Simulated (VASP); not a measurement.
# SiC: electron-phonon matrix elements along a path, 4 variants

SiC, P6_3mc (no. 186), 4 atoms in the cell. PBEsol, electron-phonon matrix elements; PAW potentials Si, C (PBE set).

| Variation | Matrix elements (ELPH_DECOMPOSE) | Coupling from Gamma to L, over all modes and the final bands (meV) | Coupling from Gamma to M, over all modes and the final bands (meV) | Coupling from Gamma to K, over all modes and the final bands (meV) | Coupling from Gamma to A, over all modes and the final bands (meV) | Final bands summed | Time (s) |
|---|---|---|---|---|---|---|---|
| highest valence state at Gamma | VDPR | 386 | 389 | 374 | 500 | 8 | 4486 |
| lowest conduction state at Gamma | VDPR | 212 | 237 | 304 | 331 | 4 | 4486 |
| highest valence state at Gamma, pseudo matrix elements | VDQ | 410 | 413 | 393 | 545 | 8 | 4485 |
| lowest conduction state at Gamma, pseudo matrix elements | VDQ | 212 | 230 | 293 | 331 | 4 | 4486 |

Limits: Values that sum over different numbers of final bands can't be compared.

## Input of the first row

INCAR.step1:
```
PREC = Accurate
ENCUT = 520
EDIFF = 1E-8
LREAL = F
LASPH = T
LWAVE = F
LCHARG = F
ALGO = Normal
NELM = 100
ISMEAR = 0
SIGMA = 0.01
EFERMI = MIDGAP
GGA = PS
IBRION = 2
ISIF = 3
NSW = 60
EDIFFG = -0.001
```

INCAR.step2, as INCAR.step1 but for:
```
- IBRION = 2
- ISIF = 3
- NSW = 60
- EDIFFG = -0.001
+ LEPSILON = T
```

INCAR.step3:
```
PREC = Accurate
ENCUT = 520
EDIFF = 1E-7
LREAL = F
LASPH = T
LWAVE = F
LCHARG = F
ALGO = Normal
NELM = 100
ISMEAR = 0
SIGMA = 0.01
EFERMI = MIDGAP
GGA = PS
IBRION = 6
NFREE = 2
POTIM = 0.015
NSW = 1
ELPH_POT_GENERATE = T
ELPH_POT_LATTICE = 3.0775021628 0.0000000000 0.0000000000 -1.5387510814 2.6651950531 0.0000000000 0.0000000000 0.0000000000 5.0504676094
PHON_DIELECTRIC = 7.03636 0.00000 0.00000 0.00000 7.03636 0.00000 0.00000 0.00000 7.40750
PHON_BORN_CHARGES = 2.66267 0.00000 0.00000 0.00000 2.66267 0.00000 0.00000 0.00000 2.86575 2.66267 0.00000 0.00000 0.00000 2.66267 0.00000 0.00000 0.00000 2.86575 -2.66267 0.00000 0.00000 0.00000 -2.66267 0.00000 0.00000 0.00000 -2.86575 -2.66267 0.00000 0.00000 0.00000 -2.66267 0.00000 0.00000 0.00000 -2.86575
KPAR = 2
```

INCAR.step4:
```
PREC = Accurate
ENCUT = 520
EDIFF = 1E-8
LREAL = F
LASPH = T
LWAVE = F
LCHARG = F
ALGO = Normal
NELM = 100
ISMEAR = 0
SIGMA = 0.01
EFERMI = MIDGAP
GGA = PS
ELPH_RUN = T
ELPH_DRIVER = MELS
ELPH_DECOMPOSE = VDPR
ELPH_SELFEN_IKPT = 1
ELPH_SELFEN_BAND_START = 1
ELPH_SELFEN_BAND_STOP = 8
ELPH_NBANDS = 8
ELPH_IGNORE_IMAG_PHONONS = T
```

KPOINTS.step1:
```
k-points
0
Gamma
  11 11 6
```

KPOINTS.step2:
```
k-points
0
Gamma
  12 12 7
```

KPOINTS.step3:
```
Automatic mesh
0
Gamma
  2 2 2
  0 0 0
```

KPOINTS.step4:
```
k-points
0
Gamma
  7 7 4
```

KPOINTS_ELPH:
```
path GMKGALHA,LM,KH
11
line-mode
reciprocal
 0.0000000000  0.0000000000  0.0000000000  G
 0.5000000000  0.0000000000  0.0000000000  M

 0.5000000000  0.0000000000  0.0000000000  M
 0.3333333333  0.3333333333  0.0000000000  K

 0.3333333333  0.3333333333  0.0000000000  K
 0.0000000000  0.0000000000  0.0000000000  G

 0.0000000000  0.0000000000  0.0000000000  G
[... 7 lines left out ...]

 0.3333333333  0.3333333333  0.5000000000  H
 0.0000000000  0.0000000000  0.5000000000  A

 0.5000000000  0.0000000000  0.5000000000  L
 0.5000000000  0.0000000000  0.0000000000  M

 0.3333333333  0.3333333333  0.0000000000  K
 0.3333333333  0.3333333333  0.5000000000  H
```

POSCAR.step1:
```
SiC
1.0
    3.0760000000      0.0000000000      0.0000000000
   -1.5380000000      2.6638941420      0.0000000000
    0.0000000000      0.0000000000      5.0480000000
Si C
2 2
Direct
    0.6666666667      0.3333333333      0.5000000000
    0.3333333333      0.6666666667      0.0000000000
    0.6666666667      0.3333333333      0.8850000000
    0.3333333333      0.6666666667      0.3850000000
```

POSCAR.step2:
```
Si C
 1.0000000000000000
     3.0775021627724275   -0.0000000000000000   -0.0000000000000000
    -1.5387510813862137    2.6651950531214852    0.0000000000000000
    -0.0000000000000000   -0.0000000000000000    5.0504676093679191
 Si  C
   2   2
Direct
  0.6666666667000030  0.3333333332999970  0.5045925065713208
  0.3333333332999970  0.6666666667000030  0.0045925065713208
  0.6666666667000030  0.3333333332999970  0.8804074934286773
  0.3333333332999970  0.6666666667000030  0.3804074934286771
```

POSCAR.step3:
```
Si C
 1.0000000000000000
     9.2325064883172825    0.0000000000000000    0.0000000000000000
    -4.6162532441586412    7.9955851593644560    0.0000000000000000
     0.0000000000000000    0.0000000000000000   10.1009352187358381
 Si  C
  36  36
Direct
  0.2222222222333343  0.1111111110999990  0.2522962532856604
  0.2222222222333343  0.1111111110999990  0.7522962532856604
  0.2222222222333343  0.4444444444333323  0.2522962532856604
  0.2222222222333343  0.4444444444333323  0.7522962532856604
  0.2222222222333343  0.7777777777666656  0.2522962532856604
  0.2222222222333343  0.7777777777666656  0.7522962532856604
  0.5555555555666676  0.1111111110999990  0.2522962532856604
  0.5555555555666676  0.1111111110999990  0.7522962532856604
  0.5555555555666677  0.4444444444333323  0.2522962532856604
  0.5555555555666677  0.4444444444333323  0.7522962532856604
  0.5555555555666676  0.7777777777666656  0.2522962532856604
  0.5555555555666676  0.7777777777666656  0.7522962532856604
  0.8888888889000011  0.1111111110999990  0.2522962532856604
  0.8888888889000011  0.1111111110999990  0.7522962532856604
  0.8888888889000011  0.4444444444333323  0.2522962532856604
  0.8888888889000011  0.4444444444333323  0.7522962532856604
  0.8888888889000008  0.7777777777666656  0.2522962532856604
  0.8888888889000008  0.7777777777666656  0.7522962532856604
  0.1111111110999990  0.2222222222333343  0.0022962532856604
  0.1111111110999990  0.2222222222333343  0.5022962532856604
  0.1111111110999990  0.5555555555666676  0.0022962532856604
  0.1111111110999990  0.5555555555666676  0.5022962532856604
  0.1111111110999990  0.8888888889000010  0.0022962532856604
  0.1111111110999990  0.8888888889000010  0.5022962532856604
  0.4444444444333323  0.2222222222333343  0.0022962532856604
  0.4444444444333323  0.2222222222333343  0.5022962532856604
  0.4444444444333323  0.5555555555666676  0.0022962532856604
  0.4444444444333323  0.5555555555666676  0.5022962532856604
  0.4444444444333323  0.8888888889000010  0.0022962532856604
  0.4444444444333323  0.8888888889000010  0.5022962532856604
  0.7777777777666656  0.2222222222333343  0.0022962532856604
  0.7777777777666656  0.2222222222333343  0.5022962532856604
  0.7777777777666656  0.5555555555666676  0.0022962532856604
  0.7777777777666656  0.5555555555666676  0.5022962532856604
  0.7777777777666656  0.8888888889000010  0.0022962532856604
  0.7777777777666656  0.8888888889000010  0.5022962532856604
  0.2222222222333343  0.1111111110999990  0.4402037467143387
  0.2222222222333343  0.1111111110999990  0.9402037467143387
  0.2222222222333343  0.4444444444333323  0.4402037467143387
  0.2222222222333343  0.4444444444333323  0.9402037467143387
  0.2222222222333343  0.7777777777666656  0.4402037467143387
  0.2222222222333343  0.7777777777666656  0.9402037467143387
  0.5555555555666676  0.1111111110999990  0.4402037467143387
  0.5555555555666676  0.1111111110999990  0.9402037467143387
  0.5555555555666677  0.4444444444333323  0.4402037467143387
  0.5555555555666677  0.4444444444333323  0.9402037467143387
  0.5555555555666676  0.7777777777666656  0.4402037467143387
  0.5555555555666676  0.7777777777666656  0.9402037467143387
  0.8888888889000011  0.1111111110999990  0.4402037467143387
  0.8888888889000011  0.1111111110999990  0.9402037467143387
  0.8888888889000011  0.4444444444333323  0.4402037467143387
  0.8888888889000011  0.4444444444333323  0.9402037467143387
  0.8888888889000008  0.7777777777666656  0.4402037467143387
  0.8888888889000008  0.7777777777666656  0.9402037467143387
  0.1111111110999990  0.2222222222333343  0.1902037467143386
  0.1111111110999990  0.2222222222333343  0.6902037467143386
  0.1111111110999990  0.5555555555666676  0.1902037467143386
  0.1111111110999990  0.5555555555666676  0.6902037467143386
  0.1111111110999990  0.8888888889000010  0.1902037467143386
  0.1111111110999990  0.8888888889000010  0.6902037467143386
  0.4444444444333323  0.2222222222333343  0.1902037467143386
  0.4444444444333323  0.2222222222333343  0.6902037467143386
  0.4444444444333323  0.5555555555666676  0.1902037467143386
  0.4444444444333323  0.5555555555666676  0.6902037467143386
  0.4444444444333323  0.8888888889000010  0.1902037467143386
  0.4444444444333323  0.8888888889000010  0.6902037467143386
  0.7777777777666656  0.2222222222333343  0.1902037467143386
  0.7777777777666656  0.2222222222333343  0.6902037467143386
  0.7777777777666656  0.5555555555666676  0.1902037467143386
  0.7777777777666656  0.5555555555666676  0.6902037467143386
  0.7777777777666656  0.8888888889000010  0.1902037467143386
  0.7777777777666656  0.8888888889000010  0.6902037467143386
```

Commands (each step's output is kept before the next begins):
```
cat potpaw_PBE.64/Si/POTCAR potpaw_PBE.64/C/POTCAR > POTCAR
cp INCAR.step1 INCAR
cp KPOINTS.step1 KPOINTS
cp POSCAR.step1 POSCAR
mpirun -np 4 vasp_std > vasp.out
cp CONTCAR POSCAR
cp INCAR.step2 INCAR
cp KPOINTS.step2 KPOINTS
cp POSCAR.step2 POSCAR
mpirun -np 4 vasp_std > vasp.out
cp INCAR.step3 INCAR
cp KPOINTS.step3 KPOINTS
cp POSCAR.step3 POSCAR
mpirun -np 4 vasp_std > vasp.out
cp CONTCAR_ELPH POSCAR
cp INCAR.step4 INCAR
cp KPOINTS.step4 KPOINTS
mpirun -np 4 vasp_std > vasp.out
```

Changes of the last row against the first:
```
(step 4)
- ELPH_DECOMPOSE = VDPR
- ELPH_SELFEN_BAND_STOP = 8
- ELPH_NBANDS = 8
+ ELPH_DECOMPOSE = VDQ
+ ELPH_SELFEN_BAND_STOP = 12
+ ELPH_NBANDS = 12
```

VASP 6.6.1 took 4486 s on 4 cores (AMD EPYC 9R45 (Zen 5)), a shared host.
